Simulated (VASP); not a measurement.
BaH₂ in VASP 6.6.1, single-point calculation

INCAR

```
NSW = 0
PREC = Accurate
ISMEAR = -1
IMIX = 1
EDIFF = 1E-7
AMIX = 0.1
NELM = 90
ENCUT = 520
GGA = PE
SIGMA = 0.02
LASPH = .TRUE.
IBRION = -1
LCHARG = .FALSE.
NBANDS = 13
LWAVE = .FALSE.
ISIF = 2
LREAL = .FALSE.
```

KPOINTS

```
KPOINTS created by Atomic Simulation Environment
0
Gamma
6 6 6
0 0 0
```

POSCAR

```
Ba H
 1.0000000000000000
     0.1955000000000000    3.1987999999999999    3.1617999999999999
     3.2440000000000002    0.0744000000000000    3.2829000000000002
     3.3098000000000001    3.3856999999999999    0.0086000000000000
 Ba  H
   1   2
Cartesian
  3.5094010400000002  6.5629958299999993  3.1654099499999999
  1.7487948099999999  1.6022370600000000  1.5636638899999999
  5.1684149399999999  4.8935126400000000  4.9366614599999998
```

The recommended PBE PAW datasets give the neutral cell 12 valence electrons.

Command

```
mpirun -np 1 vasp_std
```

Question: How does this run end, and what does it give?

Answer: It didn't converge.

OSZICAR

```
N       E                     dE             d eps       ncg     rms          rms(c)
DAV:   1     0.543923999935E+02    0.54392E+02   -0.50520E+03  2912   0.773E+02
DAV:   2    -0.766767194647E+01   -0.62060E+02   -0.58935E+02  3875   0.142E+02
DAV:   3    -0.108365663645E+02   -0.31689E+01   -0.31554E+01  4013   0.332E+01
DAV:   4    -0.109016294499E+02   -0.65063E-01   -0.65050E-01  3638   0.429E+00
DAV:   5    -0.109028417663E+02   -0.12123E-02   -0.12123E-02  3853   0.472E-01    0.537E+00
DAV:   6    -0.106620192096E+02    0.24082E+00   -0.25881E-02  3442   0.817E-01    0.471E+00
DAV:   7    -0.104795089121E+02    0.18251E+00   -0.28480E-02  3457   0.825E-01    0.410E+00
DAV:   8    -0.103431674600E+02    0.13634E+00   -0.19362E-02  3488   0.687E-01    0.356E+00
DAV:   9    -0.102419140086E+02    0.10125E+00   -0.14248E-02  3465   0.578E-01    0.311E+00
DAV:  10    -0.101672349763E+02    0.74679E-01   -0.11026E-02  3497   0.509E-01    0.271E+00
...
DAV:  82    -0.999732344057E+01   -0.17150E-05   -0.10149E-07  3247   0.143E-03    0.440E-03
DAV:  83    -0.999732494765E+01   -0.15071E-05   -0.89420E-08  3242   0.133E-03    0.409E-03
DAV:  84    -0.999732627182E+01   -0.13242E-05   -0.78773E-08  3237   0.125E-03    0.381E-03
DAV:  85    -0.999732743520E+01   -0.11634E-05   -0.69387E-08  3237   0.117E-03    0.354E-03
DAV:  86    -0.999732845720E+01   -0.10220E-05   -0.61112E-08  3242   0.110E-03    0.330E-03
DAV:  87    -0.999732935494E+01   -0.89774E-06   -0.53814E-08  3219   0.103E-03    0.307E-03
DAV:  88    -0.999733014343E+01   -0.78849E-06   -0.47401E-08  3229   0.962E-04    0.285E-03
DAV:  89    -0.999733083592E+01   -0.69249E-06   -0.41714E-08  3177   0.901E-04    0.266E-03
DAV:  90    -0.999733144404E+01   -0.60811E-06   -0.36760E-08  3151   0.846E-04
   1 F= -.99973314E+01 E0= -.99973314E+01  d E =-.187555E-12
```

Standard output (part)

```
POSCAR found type information on POSCAR BaH
 POSCAR found :  2 types and       3 ions
 LDA part: xc-table for (Slater+PW92), standard interpolation
 POSCAR, INCAR and KPOINTS ok, starting setup
 WAVECAR not read
 entering main loop
|     The electronic self-consistency was not achieved in the given           |
|     number of steps (NELM). The forces and other quantities evaluated       |
|     might not be reliable so examine the results carefully. If you find     |
|     spurious results, we suggest increasing NELM, if you were close to      |
|     convergence or switching to a different ALGO or adjusting the           |
|     density mixing parameters otherwise.                                    |
```

Time and hardware: the VASP run behind this (3 atoms in its input) lasted 3.4 min of wall time on one MPI rank of Intel Xeon 6975P-C. The host was shared with other jobs.
